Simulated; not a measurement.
# linear Pb chain: how converged is the conductance?

Aim: which of lead length, box width, cutoff and smearing moves the conductance, and what does each cost?

Method: DFT PBE, plane waves, PAW; relaxation of a chain's period, in the first sound run; inputs show where later runs differ.

**1. Starting point**

The cell holds 1 atom: 1 Pb. Its edges and angles: a = 7.500 Å, b = 7.500 Å, c = 2.716 Å, α = 90.0°, β = 90.0°, γ = 90.0°. Vacuum lies along a and b. The structure's axis is c.

**2. Relaxing the period**

Band widths follow the bond lengths, so the chain is relaxed first. The atoms and the third cell vector are free; the box across stays fixed as vacuum. Moments are seeded so that a magnetic state can form if it lies lower. A Fermi-Dirac smearing is set since the result may be a metal. The pressure printed is a third of the stress's trace over the whole box, vacuum included; only the stress along the axis is relaxed.

input.yaml

```yaml
crystal:
  lattice:
    - [7.5, 0.0, 0.0]
    - [0.0, 7.5, 0.0]
    - [0.0, 0.0, 2.7156]
  atoms:
    - { symbol: Pb, position: [0.5, 0.5, 0.0], spin: 0.5 }
magnetization:
  spin_polarized: true
kpoints:
  mp_grid: { grid: [1, 1, 30] }
scf:
  occupations: { method: fermi_dirac, width: 0.05 }
hamiltonian:
  xc: pbe
relax:
  cell: { fix: [a, b, alpha, beta, gamma] }
  max_steps: 60
```

Run with:

```console
$ dft run input.yaml --threads 4 --pin off --max-ram 8192MiB --backend cpu --events-out ev --progress --plain --runs-dir out
```

Numbers of over 12 decimals in the logs are rounded to 6 here.

What it wrote:

```text
Engine: dft, aarch64-unknown-linux-gnu
Pseudopotentials: kind: paw
Pseudopotential: Pb, paw, valence charge 14, recommended cutoff 420 eV (normal), Pb.paw
Functional definition: PBE
  parameter kappa = 0.804
  parameter beta = 0.066725
  exchange = pbe_x(kappa = kappa, mu = beta*pi^2/3)
  correlation = pbe_c(beta = beta)
Crystal: 1 atoms, lattice volume = 152.752 Å³
Basis set: ecut = 420 eV, 3033 PW (Γ), exchange–correlation on 108×108×40 points (8 copies of the dense FFT grid, shifted against one another)
Bands: 12, of which v1, the nominal top of the filled ones, is band 7 counted from 1 (6 counted from 0)
Symmetry: 16 space group operations
Space group: P4/mmm (ITA 123), of the structure as read, at distance tolerance 5.3e-5 Å
Magnetic group: BNS 123.339 (UNI 999), of the structure as read, at distance tolerance 5.3e-5 Å
k-points: 16 of 30
Non-local potential: Pb, projectors of the file, l = 0: 2, l = 1: 2, l = 2: 2, l = 3: 2
PAW form: soft (Blöchl's): semilocal exchange-correlation on the pseudo side does not see the compensation charge
PAW one-centre angular grid: Pb, 590 points (default); XC on 64 Gauss nodes
Initial density: superposition of atomic densities (neutral atoms: chi_scale 0, normalization atom)
Starting moments: Σ|m| = 0.5 μB on 1 of 1 site
Initial wavefunctions: pseudopotential atomic-orbital guess
Functional: x = pbe(κ = 0.804, μ = 0.219515), c = pbe(β = 0.066725)
iter 1 solved again at ethr=9.64e-4 eV; its pass at ethr=3.10e-3 eV (dr2=1.35e-1 eV) is discarded
SCF iter   1: F=—  HF=-11905.022315 eV  |F-HF|=—  |Δ(HF+E_count)|=         —  Δρ=9.67e-3 (↑9.67e-3 ↓8.80e-3)  dr2=1.36e-1  dr2_m=1.03e-1  M=0.059 μB ∫|m|=0.059 μB  β_m=0.30  ethr=9.64e-4  ⟨swp⟩=1.2  Hψ=3400  notcnv=0
preconditioner: auto → none  [insulator: Δε(μ)=0.178 eV  Ē_g=7.135 eV  σ=0.050 eV  W_gap=0.51  n_scr=12 (ndim 8)  ℏωp=5.0 eV  f_vac=0.596  D(μ)=0.93/eV (n_scr^D=4)  ε∞_Penn≈1.5]
SCF iter   2: F=—  HF=-11905.000939 eV  |F-HF|=—  |Δ(HF+E_count)|=   2.14e-2  Δρ=6.67e-3 (↑6.67e-3 ↓6.22e-3)  dr2=4.97e-2  dr2_m=5.17e-2  M=0.048 μB ∫|m|=0.048 μB  β_m=0.30  ethr=9.64e-4  ⟨swp⟩=2.2  Hψ=472  notcnv=0
SCF iter   3: F=—  HF=-11904.990060 eV  |F-HF|=—  |Δ(HF+E_count)|=   1.09e-2  Δρ=4.46e-3 (↑4.20e-3 ↓4.46e-3)  dr2=8.03e-4  dr2_m=2.60e-2  M=0.040 μB ∫|m|=0.040 μB  β_m=0.30  ethr=3.55e-4  ⟨swp⟩=3.2  Hψ=786  notcnv=0
SCF iter   4: F=—  HF=-11904.993681 eV  |F-HF|=—  |Δ(HF+E_count)|=   3.62e-3  Δρ=3.12e-3 (↑3.00e-3 ↓3.12e-3)  dr2=1.67e-4  dr2_m=1.30e-2  M=0.033 μB ∫|m|=0.033 μB  β_m=0.30  ethr=5.73e-6  ⟨swp⟩=1.6  Hψ=449  notcnv=0
SCF iter   5: F=—  HF=-11904.995570 eV  |F-HF|=—  |Δ(HF+E_count)|=   1.89e-3  Δρ=2.18e-3 (↑2.15e-3 ↓2.18e-3)  dr2=1.59e-6  dr2_m=6.56e-3  M=0.027 μB ∫|m|=0.027 μB  β_m=0.30  ethr=1.20e-6  ⟨swp⟩=2.3  Hψ=564  notcnv=0
SCF iter   6: F=—  HF=-11904.996504 eV  |F-HF|=—  |Δ(HF+E_count)|=   9.34e-4  Δρ=1.54e-3 (↑1.54e-3 ↓1.54e-3)  dr2=5.79e-8  dr2_m=3.31e-3  M=0.022 μB ∫|m|=0.023 μB  β_m=0.30  ethr=1.13e-8  ⟨swp⟩=2.6  Hψ=652  notcnv=0
SCF iter   7: F=—  HF=-11904.996996 eV  |F-HF|=—  |Δ(HF+E_count)|=   4.92e-4  Δρ=1.09e-3 (↑1.09e-3 ↓1.09e-3)  dr2=2.23e-8  dr2_m=1.67e-3  M=0.019 μB ∫|m|=0.019 μB  β_m=0.30  ethr=4.13e-10  ⟨swp⟩=3.7  Hψ=828  notcnv=0
Mixer restart at iter 7: flushing history
spin-set hold released at iteration 7 (site moments contracting): the magnetisation degrees of freedom join the quasi-Newton model from the next iteration; the mixer history was flushed
SCF iter   8: F=—  HF=-11904.997259 eV  |F-HF|=—  |Δ(HF+E_count)|=   2.63e-4  Δρ=7.78e-4 (↑7.78e-4 ↓7.78e-4)  dr2=1.19e-8  dr2_m=8.47e-4  M=0.015 μB ∫|m|=0.015 μB  β_m=0.65  ethr=1.59e-10  ⟨swp⟩=3.2  Hψ=740  notcnv=0
SCF iter   9: F=—  HF=-11904.997586 eV  |F-HF|=—  |Δ(HF+E_count)|=   3.27e-4  Δρ=4.04e-5 (↑4.04e-5 ↓4.04e-5)  dr2=2.11e-10  dr2_m=2.28e-6  M=0.005 μB ∫|m|=0.005 μB  β_m=0.82  ethr=8.48e-11  ⟨swp⟩=3.9  Hψ=916  notcnv=0
SCF iter  10: F=—  HF=-11904.997594 eV  |F-HF|=—  |Δ(HF+E_count)|=   7.80e-6  Δρ=2.15e-5 (↑2.15e-5 ↓2.15e-5)  dr2=5.59e-11  dr2_m=6.46e-7  M=0.003 μB ∫|m|=0.003 μB  β_m=0.91  ethr=1.50e-12  ⟨swp⟩=5.3  Hψ=1270  notcnv=0
SCF iter  11: F=—  HF=-11904.997598 eV  |F-HF|=—  |Δ(HF+E_count)|=   4.35e-6  Δρ=7.83e-7 (↑7.83e-7 ↓6.09e-7)  dr2=5.23e-10  dr2_m=5.77e-10  M=0.000 μB ∫|m|=0.000 μB  β_m=0.96  ethr=1.00e-12  ⟨swp⟩=5.3  Hψ=1286  notcnv=0
SCF iter  12: F=-11904.997598 eV  HF=-11904.997598 eV  |F-HF|=5.49e-10  |Δ(HF+E_count)|=   2.51e-9  Δρ=3.37e-7 (↑2.85e-7 ↓3.37e-7)  dr2=6.15e-10  dr2_m=1.11e-11  M=0.000 μB ∫|m|=0.000 μB  ethr=1.00e-12  ⟨swp⟩=3.4  Hψ=980  notcnv=0
WARN: the starting moments were not kept: the SCF closed with an absolute magnetisation of 8.0e-6 μB, where they sum to 0.5 μB in size (1 site). That is at most 0.1 of that sum. Measured as dr2_m measures the in/out step, that magnetisation stands 3.7e-12 eV from none, at or under the dr2_threshold of 1.0e-7 eV: it is no larger than a step whose dr2_m would equal this threshold. The system may hold no moment; this SC [...]
SCF 1 converged in 12 iterations: F = -11904.997598 eV  dr2 = 6.15e-10
  greatest PAW one-centre occupation: 0.979 electrons in one spin orbital (limit 2), on the Pb atom at site 0 (counted from 0), in its partial waves of l = 2
relax step   1: F+E_penalty+E_count = -11904.99759809 eV  Δ(F+E_penalty+E_count) = +0.000e0 eV  max|allowed force component| = 0.000e0 eV/Å  Δτ_max = 0.0000 Å  P = +1.337 GPa  Ω = 152.752 Å³  fix = [a, b, alpha, beta, gamma]  reactions: a +0.290, b +0.290 GPa  (12 SCF iters, dr2 threshold 1.00e-7 eV, accepted)
Crystal: 1 atoms, lattice volume = 160.199 Å³
Basis set: ecut = 420 eV, 3145 PW (Γ), exchange–correlation on 108×108×40 points (8 copies of the dense FFT grid, shifted against one another)
Initial density: handed on by an earlier stage of this run
Starting moments: Σ|m| = 0.5 μB on 1 of 1 site; this step starts from the density that it was given
Initial wavefunctions: those handed on with the density
iter 1 solved again at ethr=1.75e-5 eV; its pass at ethr=3.10e-3 eV (dr2=2.45e-3 eV) is discarded
SCF iter   1: F=—  HF=-11905.079593 eV  |F-HF|=—  |Δ(HF+E_count)|=         —  Δρ=6.10e-4 (↑6.10e-4 ↓5.77e-4)  dr2=2.60e-3  dr2_m=1.39e-4  M=-0.008 μB ∫|m|=0.008 μB  β_m=0.30  ethr=1.75e-5  ⟨swp⟩=1.8  Hψ=3478  notcnv=0
preconditioner: auto → none  [insulator: Δε(μ)=0.215 eV  Ē_g=17.741 eV  σ=0.050 eV  W_gap=0.67  n_scr=12 (ndim 8)  ℏωp=11.0 eV  f_vac=0.623  D(μ)=1.34/eV (n_scr^D=8)  ε∞_Penn≈1.4]
[...]
iter 5 did not close the SCF: its close was put off for a magnetic moment that had not settled (scf_convergence_deferred on its scf_iter line)
SCF iter   5: F=-11905.084600 eV  HF=-11905.084600 eV  |F-HF|=4.90e-8  |Δ(HF+E_count)|=   1.58e-7  Δρ=4.30e-6 (↑3.72e-6 ↓4.30e-6)  dr2=9.86e-8  dr2_m=7.11e-9  M=-0.000 μB ∫|m|=0.000 μB  β_m=0.79  ethr=7.14e-10  ⟨swp⟩=4.3  Hψ=1209  notcnv=0
iter 6 did not close the SCF: its close was put off for a magnetic moment that had not settled (scf_convergence_deferred on its scf_iter line)
SCF iter   6: F=-11905.084600 eV  HF=-11905.084600 eV  |F-HF|=4.17e-9  |Δ(HF+E_count)|=   1.94e-9  Δρ=1.64e-6 (↑1.17e-6 ↓1.64e-6)  dr2=4.89e-9  dr2_m=2.42e-9  M=-0.000 μB ∫|m|=0.000 μB  β_m=0.89  ethr=7.05e-10  ⟨swp⟩=2.0  Hψ=1293  notcnv=0
iter 7 did not close the SCF: its close was put off for a magnetic moment that had not settled (scf_convergence_deferred on its scf_iter line)
SCF iter   7: F=-11905.084600 eV  HF=-11905.084600 eV  |F-HF|=7.89e-10  |Δ(HF+E_count)|=   1.09e-8  Δρ=5.19e-7 (↑5.19e-7 ↓5.11e-7)  dr2=1.33e-10  dr2_m=3.65e-10  M=-0.000 μB ∫|m|=0.000 μB  β_m=0.95  ethr=3.50e-11  ⟨swp⟩=1.8  Hψ=1140  notcnv=0
SCF iter   8: F=-11905.084600 eV  HF=-11905.084600 eV  |F-HF|=1.64e-11  |Δ(HF+E_count)|=   1.85e-9  Δρ=7.19e-8 (↑6.05e-8 ↓7.19e-8)  dr2=2.39e-12  dr2_m=6.01e-12  M=-0.000 μB ∫|m|=0.000 μB  ethr=1.00e-12  ⟨swp⟩=1.0  Hψ=1171  notcnv=0
the starting moments were not kept: the SCF closed with an absolute magnetisation of 9.3e-6 μB, where they sum to 0.5 μB in size (1 site). That is at most 0.1 of that sum. Measured as dr2_m measures the in/out step, that magnetisation stands 8.3e-12 eV from none, at or under the dr2_threshold of 1.0e-7 eV: it is no larger than a step whose dr2_m would equal this threshold.
SCF 3 converged in 8 iterations: F = -11905.084600 eV  dr2 = 2.39e-12
relax step   3: F+E_penalty+E_count = -11905.08460008 eV  Δ(F+E_penalty+E_count) = -5.375e-3 eV  max|allowed force component| = 0.000e0 eV/Å  Δτ_max = 0.0000 Å  P = +0.311 GPa  Ω = 161.922 Å³  energy of the carried Pulay correction = -2.682e-4 eV  fix = [a, b, alpha, beta, gamma]  reactions: a +0.283, b +0.283 GPa  (8 SCF iters, dr2 threshold 1.00e-7 eV, accepted)
[...]
relax step   4: F+E_penalty+E_count = -11905.08720929 eV  Δ(F+E_penalty+E_count) = -2.609e-3 eV  max|allowed force component| = 0.000e0 eV/Å  Δτ_max = 0.0000 Å  P = +0.186 GPa  Ω = 164.197 Å³  energy of the carried Pulay correction = -3.313e-4 eV  fix = [a, b, alpha, beta, gamma]  reactions: a +0.277, b +0.277 GPa  (8 SCF iters, dr2 threshold 1.00e-7 eV, accepted)
Initial wavefunctions: pseudopotential atomic-orbital guess (no wavefunctions were taken with the density)
iter 1 solved again at ethr=4.55e-7 eV; its pass at ethr=3.10e-3 eV (dr2=6.36e-5 eV) is discarded
SCF iter   1: F=—  HF=-11905.087482 eV  |F-HF|=—  |Δ(HF+E_count)|=         —  Δρ=2.06e-5 (↑2.06e-5 ↓2.06e-5)  dr2=5.03e-7  dr2_m=1.70e-12  M=-0.000 μB ∫|m|=0.000 μB  β_m=0.30  ethr=4.55e-7  ⟨swp⟩=3.1  Hψ=3816  notcnv=0
preconditioner: auto → none  [insulator: Δε(μ)=0.245 eV  Ē_g=17.510 eV  σ=0.050 eV  W_gap=0.78  n_scr=12 (ndim 8)  ℏωp=10.8 eV  f_vac=0.620  D(μ)=1.39/eV (n_scr^D=8)  ε∞_Penn≈1.4]
SCF iter   2: F=—  HF=-11905.087483 eV  |F-HF|=—  |Δ(HF+E_count)|=   1.01e-6  Δρ=1.38e-5 (↑1.38e-5 ↓1.38e-5)  dr2=1.95e-7  dr2_m=1.23e-12  M=-0.000 μB ∫|m|=0.000 μB  β_m=0.53  ethr=3.59e-9  ⟨swp⟩=2.6  Hψ=627  notcnv=0
SCF iter   3: F=—  HF=-11905.087487 eV  |F-HF|=—  |Δ(HF+E_count)|=   4.42e-6  Δρ=2.44e-6 (↑2.44e-6 ↓2.44e-6)  dr2=5.77e-9  dr2_m=3.12e-13  M=-0.000 μB ∫|m|=0.000 μB  β_m=0.56  ethr=1.40e-9  ⟨swp⟩=3.0  Hψ=622  notcnv=0
SCF iter   4: F=—  HF=-11905.087488 eV  |F-HF|=—  |Δ(HF+E_count)|=   8.81e-7  Δρ=2.98e-7 (↑2.94e-7 ↓2.98e-7)  dr2=1.69e-10  dr2_m=1.12e-13  M=-0.000 μB ∫|m|=0.000 μB  β_m=0.63  ethr=4.12e-11  ⟨swp⟩=3.0  Hψ=674  notcnv=0
SCF iter   5: F=—  HF=-11905.087495 eV  |F-HF|=—  |Δ(HF+E_count)|=   7.25e-6  Δρ=6.24e-8 (↑6.10e-8 ↓6.24e-8)  dr2=1.75e-11  dr2_m=4.28e-14  M=-0.000 μB ∫|m|=0.000 μB  β_m=0.66  ethr=1.21e-12  ⟨swp⟩=3.8  Hψ=740  notcnv=0
SCF iter   6: F=-11905.087495 eV  HF=-11905.087495 eV  |F-HF|=4.91e-11  |Δ(HF+E_count)|=  5.20e-10  Δρ=1.71e-8 (↑1.66e-8 ↓1.71e-8)  dr2=1.53e-12  dr2_m=1.77e-14  M=-0.000 μB ∫|m|=0.000 μB  ethr=1.00e-12  ⟨swp⟩=5.3  Hψ=1298  notcnv=0
the starting moments were not kept: the SCF closed with an absolute magnetisation of 5.6e-7 μB, where they sum to 0.5 μB in size (1 site). That is at most 0.1 of that sum. Measured as dr2_m measures the in/out step, that magnetisation stands 1.8e-14 eV from none, at or under the dr2_threshold of 1.0e-11 eV: it is no larger than a step whose dr2_m would equal this threshold.
SCF 5 converged in 6 iterations: F = -11905.087495 eV  dr2 = 1.53e-12
relax step   5: F+E_penalty+E_count = -11905.08749513 eV  Δ(F+E_penalty+E_count) = -2.858e-4 eV  max|allowed force component| = 0.000e0 eV/Å  Δτ_max = 0.0000 Å  P = +0.186 GPa  Ω = 164.197 Å³  fix = [a, b, alpha, beta, gamma]  reactions: a +0.277, b +0.277 GPa  stress off target by 2.90e-3 GPa on what of the cell is left free  SCF on the basis re-selected at this cell (its energy is not comparable with the rows above)  (6 SCF iters)
basis re-selected at this cell: Δ(F+E_penalty+E_count) = -2.858e-4 eV, ΔP = +0.000 GPa vs the last step (what re-selecting the basis moved, of the pressure what is left beyond the Pulay correction that the steps carried, after the strain that the cell walked since its last selection, with what the two solves' SCF thresholds leave and, on support functions, any second-order correction that the steps lacked; it is no measure of the basis error at this ecutwfc). This SCF's stress stands 2.90e-3 GPa from its target on what of the cell is left free (relax.cell.stress_tol is 5.00e-2 GPa) and its largest allowed force component is 0.00e0 eV/Å (relax.f_tol is 1.00e-2 eV/Å): [rest of the remark cut]
SCF converged after 6 iterations
Magnetization: -0.0000 μB (7.0000 up, 7.0000 down)
Absolute magnetization: 0.0000 μB (∫|ρ↑−ρ↓|, with the PAW one-centre terms)
Spin contamination: 0.0000 ħ² per cell (⟨S²⟩ above its minimum at these occupations)
Per-site moments (μB) at R_I (Å): [(-1.641340242393935e-7, 1.204115)]
Free energy (F): -11905.087495 eV
Harris-Foulkes:  -11905.087495 eV  (|F-HF|=4.91e-11)
Internal energy: -11905.075672 eV  (E = F + TS)
E sigma→0 (E₀):  -11905.081584 eV
Entropy (-TS):   -0.011823 eV (-11.823 meV/atom)
Fermi energy:    -1.293028 eV
--- Per-component energies (eV) ---
  E_band       = -203.963844
  E_kinetic    = 288.437205
  E_local      = -2525.919901  (includes V_loc(G=0)·N_el)
  E_nonlocal   = 349.482322
  E_hartree    = 1074.962934
  E_xc         = -219.146753
  E_vxc        = -130.238161  (∫ρ·V_xc dr)
  E_paw        = -10406.067035  (= ΣΔE_a)
  E_vpaw       = -335.651219  (= ΣTr[D̂ρ^β])
  E_aug_tail   = 0.000048  (compensation charges beyond the density's cutoff)
  E_ewald      = -466.824492
  E_smearing   = -0.011823  (= −TS)
  E_closure    = -0.000000  (closes the sum)
  Σ components = -11905.087495   (vs F -11905.087495, Δ=0.00e0)
--- Forces (eV/Å), atoms counted from 1 ---
  atom   1  Pb    -0.00000000     0.00000000     0.00000000
  max |Σ_I F_I| component: 3.16e-29 eV/Å
--- Stress (GPa, compression-positive) ---
        0.277297      -0.000000       0.000000
       -0.000000       0.277297      -0.000000
        0.000000      -0.000000       0.002905
  P = ⅓ Tr σ = 0.1858 GPa (1.858 kbar)
--- Relaxed structure (4 steps of the walk, 4 accepted, 1 SCFs on fresh bases) ---
  F+E_penalty+E_count = -11905.08749513 eV   max|allowed force component| = 0.000e0 eV/Å   (the final SCF, on the basis selected at the relaxed cell)
  cell:  # Å, volume = 164.1975 Å³
    - [7.5, 0, 0]
    - [0, 7.5, 0]
    - [0, 0, 2.919066]
  atoms:
    - { symbol: Pb, position: [0.5, 0.5, 0.0] }
```

The job ended after 6.2 s (4 threads of Arm Neoverse V2, shared host; peak memory 0.41 GiB).

Relaxation path:

| step | energy less that of the first step (eV) | largest force component (eV/Å) | pressure (GPa) | volume (Å³) |
| --- | --- | --- | --- | --- |
| 1 | 0.0000 | 0.0000 | 1.34 | 152.75 |
| 2 | -0.0816 | 0.0000 | 0.41 | 160.20 |
| 3 | -0.0870 | 0.0000 | 0.31 | 161.92 |
| 4 | -0.0896 | 0.0000 | 0.19 | 164.20 |
| 5* | -0.0899 | 0.0000 | 0.19 | 164.20 |

Relaxation steps marked * repeat the geometry before them on a plane-wave basis chosen anew for their cell, so energy and pressure can jump there.

| cell as run | before | after | change |
| --- | --- | --- | --- |
| c (Å) | 2.716 | 2.919 | +7.5 % |

Final coordinates:

```
Pb
1.0
     7.50000    0.00000    0.00000
     0.00000    7.50000    0.00000
     0.00000    0.00000    2.91907
Pb
1
Direct
  0.50000 0.50000 0.00000
```

This step gave:

* energy at zero smearing: -11905.0816 eV
* cell length along the wire: 2.919 Å

The cell's length comes to 2.919 Å with no moment.

(Part 1 of 4 ends here.)

[Logs are printed without paths, hosts, clocks, repeated set-up lines and the standing remarks that a program may print on its own settings, such as how far it seeks lower states.]

[Hosts, paths, dates, database ids (printed as entryN), source tags and the programs' standing remarks are cut or masked in the printed files.]
